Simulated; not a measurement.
# LaNi2Si2 (ThCr2Si2-type structure)

Method: PBE, scalar-relativistic; collinear spin; PAW, 420 eV, Γ-centred 10×10×10 mesh, 0.05 eV Gaussian smearing; PAW files: the program's generated set soft_2.

```xyz
5
Lattice="-2.0595 2.0595 4.8452 2.0595 -2.0595 4.8452 2.0595 2.0595 -4.8452" Properties=species:S:1:pos:R:3 pbc="T T T"
La    0.0000    0.0000    0.0000
Ni    0.0000    2.0595    2.4226
Ni    2.0595    0.0000    2.4226
Si    0.0000    0.0000    3.5574
Si    0.0000    0.0000    6.1330
```

The start was a prototype's sites filled with these elements; the Crystallography Open Database holds the compound in this structure.

Magnetic state: non-magnetic, site spin moments none.

The run above is the reference. The same cell was run again with other input settings; several of them aren't fit for production, so the rows show the settings' effect and aren't properties of the material.

```tsv
keys changed	outcome	ΔE (meV/atom)	P (GPa)	gap on the mesh (eV)	cell moment (μB)	largest force component (eV/Å)	SCF iterations	rough core-seconds	new warnings
none (reference)	converged	0.0	0.0	metal	0.00	0.000	–	–	–
hamiltonian.pseudopotentials: {"kind": "paw", "source": "jth"}	converged	–	0.3	metal	0.00	0.012	13	80	cutoff below recommended; radial quadrature taken
hamiltonian.hubbard: {"sites": [{"species": "La", "l": "f", "u_eff": 8.0}], "double_counting": "fll"}	converged	–	1.2	metal	0.00	0.057	17	90	filled band counts differ across k points
kpoints.mp_grid.grid: [10, 10, 10] → [3, 3, 3]; scf.lower_state_search: "off"	converged	22.4	-0.2	metal	0.00	0.219	55	40	filled band counts differ across k points
kpoints.mp_grid.grid: [10, 10, 10] → [8, 8, 8]	converged	0.6	0.0	metal	0.00	0.004	15	50	–
scf.n_extra_bands: 8; basis.ecutwfc: 420 → "40.4 Ry"	converged	-0.9	0.0	metal	0.00	0.000	18	120	–
scf.n_extra_bands: 16	converged	0.0	0.0	metal	0.00	0.000	15	80	–
```

ΔE is the energy with the smearing extrapolated to zero. It is left out where the change alters the Hamiltonian or the spin treatment. The varied runs start from atomic densities (corrected by the program's trained start where that serves), with the default search for lower states unless a row changes it.

Question: What happens with these changes: basis.ecutwfc: 420 → "58.8 Ry"; basis.xc_grid: 4?

Answer: outcome converged, ΔE (meV/atom) -1.1, P (GPa) 0.0, gap on the mesh (eV) metal, cell moment (μB) 0.00, largest force component (eV/Å) 0.001, SCF iterations 16, rough core-seconds 190.

Other pseudopotential files need their own cutoff; where it is too low, pressure and moments show the cutoff and not the files.

2 further runs (cut off, refused for memory, with changed atoms or starts, or in doubt) are left out.

Of the reference: Spin–orbit coupling, which matters for such heavy elements, is left out.

Hardware used for the timed runs behind this: 4 threads of Arm Neoverse V1. The hosts were shared, and the program was a development build.
